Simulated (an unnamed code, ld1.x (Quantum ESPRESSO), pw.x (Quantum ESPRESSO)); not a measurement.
Nb: does the TM potential hold in the solid?

```
Element                 : niobium
Generator               : ld1.x (Quantum ESPRESSO) 7.5
Type                    : norm-conserving Troullier–Martins (Kleinman–Bylander form)
Functional              : PBE
Relativity              : scalar-relativistic
Frozen core             : [Kr]
Valence charge          : 5
Reference configuration : 4d4 5s1 5p0
Partial waves           : 5p (bound, empty): rc 4.00 bohr; 4d (bound): rc 2.05 bohr; 4f channel at 0.1 Ry: rc 3.05 bohr; 5s (bound): rc 3.15 bohr
Local potential         : the s channel
Core correction         : a·sin(br)/r model core, default radius (core density twice the valence density)
```

Crystal test: fcc Nb in pw.x 7.5, no spin, 13³ k-points, Fermi–Dirac smearing 0.01 Ry, cutoffs 50/200 Ry. The reference is all-electron LAPW (unnamed code) with the same functional, mesh and smearing; V0 and B0 come from Birch–Murnaghan fits to the pressures at five volumes. Errors are pseudo minus all-electron; Δ is the rms difference of the E(V) curves that follow from these fits, minima aligned, over ±6 % about the mean V0. Mesh and smearing are coarse, so the numbers serve the comparison and aren't converged zero-temperature values; the lattice is a test structure that the element need not adopt.

All-electron: a0 = 4.221 Å (V0 = 18.81 Å³/atom), B0 = 163.2 GPa.

Task: How far does the potential miss the all-electron equation of state?

Result: mean pressure error (GPa): +0.27; a0 (Å): 4.224; a0 error (%): +0.06; B0 error (%): -1.4; Δ (meV/atom): 1.1. The largest radius (4.00 bohr) exceeds half the bond length (2.82 bohr), so the spheres overlap, which is one possible source of error among others.

```
V (Å³/atom)  P all-electron (GPa)  P pseudo (GPa)
     17.835                  9.53            9.72
     18.305                  4.63            4.87
     18.774                  0.27            0.55
     19.243                 -3.60           -3.30
     19.713                 -7.05           -6.72
```

Task: At the middle volume, how do free energy and pressure move when the wave cutoff is lowered (ecutrho kept at four times it)?

Result:

```csv
cutoff (Ry),shift of F (meV/atom),shift of P (GPa)
22,+1590.9,-45.52
30,+195.3,-9.55
40,+4.3,-0.46
```

The run at the middle volume (84 k-points, 7 iterations) took about 5.2 s on one core of a shared host (Neoverse-V1, 32 threads, 247 GiB, load 23).
